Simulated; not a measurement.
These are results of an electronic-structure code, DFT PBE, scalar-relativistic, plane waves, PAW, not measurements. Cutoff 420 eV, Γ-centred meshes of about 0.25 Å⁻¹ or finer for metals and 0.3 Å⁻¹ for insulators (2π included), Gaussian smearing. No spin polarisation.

These are static total energies at zero pressure.

Two forms of Ta₂SiN₂ were relaxed alike.

A.

Space group Pmmn:1 (No. 59). a = 3.769 Å, b = 4.293 Å, c = 8.626 Å, α = 90.00°, β = 90.00°, γ = 90.00°
```csv
atom,site,symmetry,x,y,z
Ta,2b,mm2,0.0000,0.5000,0.4410
Ta,2a,mm2,0.0000,0.0000,0.2073
Si,2b,mm2,0.0000,0.5000,0.9967
N,2b,mm2,0.0000,0.5000,0.2070
N,2a,mm2,0.0000,0.0000,0.4593
```

B.

Space group P6_3/mmc (No. 194). a = 3.482 Å, b = 3.482 Å, c = 12.776 Å, α = 90.00°, β = 90.00°, γ = 120.00°
| atom | site | symmetry | x | y | z |
| --- | --- | --- | --- | --- | --- |
| Ta | 4f | 3m. | 0.3333 | 0.6667 | 0.8933 |
| Si | 2b | -6m2 | 0.0000 | 0.0000 | 0.2500 |
| N | 4f | 3m. | 0.3333 | 0.6667 | 0.0651 |

Problem. Which form is favoured at zero pressure, and by what margin per atom?

Solution. B is lower, by 33 meV/atom. A has space group Pmmn (No. 59), 14.0 Å³/atom and no gap on its mesh; B has space group P6_3/mmc (No. 194), 13.4 Å³/atom and no gap. The shortest distance is 1.81 Å (Si–N) in A and 2.08 Å (Ta–N) in B. The denser one is the lower, and pressure would at first widen the difference. In A, Ta on its first site has 5 N at 2.02–2.15 Å and 6 Ta at 2.94–3.03 Å; Si has 1 N at 1.81 Å, 2 Ta at 2.58 Å and 2 Ta at 2.81 Å; N on its first site has 1 Si at 1.81 Å, 1 Ta at 2.02 Å and 2 Ta at 2.15 Å; 2 more sites not described. In B, Ta is surrounded by 4 N at 2.08–2.20 Å and 3 Si at 2.72 Å; around Si lie 6 Ta at 2.72 Å and 6 N at 3.10 Å; N has 4 Ta at 2.08–2.20 Å, 3 N at 2.61 Å and 3 Si at 3.10 Å. Both come from trial cells of a structure search.

These runs have no spin–orbit coupling, which can matter for Ta. Trial moments fell under 0.15 μB along the way in Pmmn and P6_3/mmc; another start might hold them. With atoms moved at random, B came back. A had no clear such test and can be a saddle point.

The preference for B probably reflects how nitrogen and silicon share the tantalum. In A, one nitrogen site bonds to silicon at 1.81 Å, whereas in B the 3.10 Å Si–N separation is far beyond a bond, leaving nitrogen bound to tantalum and silicon held in a trigonal prism of tantalum, as in many transition-metal silicides. B is thus a layered nitride–silicide in which strong Ta d–N p bonding is combined with more covalent Ta–Si bonding. This suggests that the extra Ta–Si contacts, together with the tighter packing, outweigh the loss of a strong Si–N bond, though the total energies don't separate these contributions.

Formally, B could be counted as pentavalent tantalum with nitride and fully reduced silicide ions, which would balance the charges. The absence of a gap shows that this ionic count doesn't make it an insulator, probably because Ta d and Si p states overlap. The ordering concerns these two forms only and doesn't show that B would resist decomposition into binary nitrides and silicides.

Wall-clock times, where recorded: PBE single point (4 runs, 10 atoms), 57 s to 1.8 min each on one thread; PBE cell relaxation (2 runs, 10 atoms), 6 to 6.3 min each on one thread; PBE phonon run, 9 min on 3 threads. They ran on Intel Xeon at 2.5 GHz (Skylake/Cascade Lake). Launch command of the longest: `dft run input.yaml --threads 3 --pin off --max-ram 7680MiB --backend cpu --events-out ev --progress --plain --runs-dir out`. Each time covers all that its run computed. The hosts were shared with other jobs. The program was a development build.
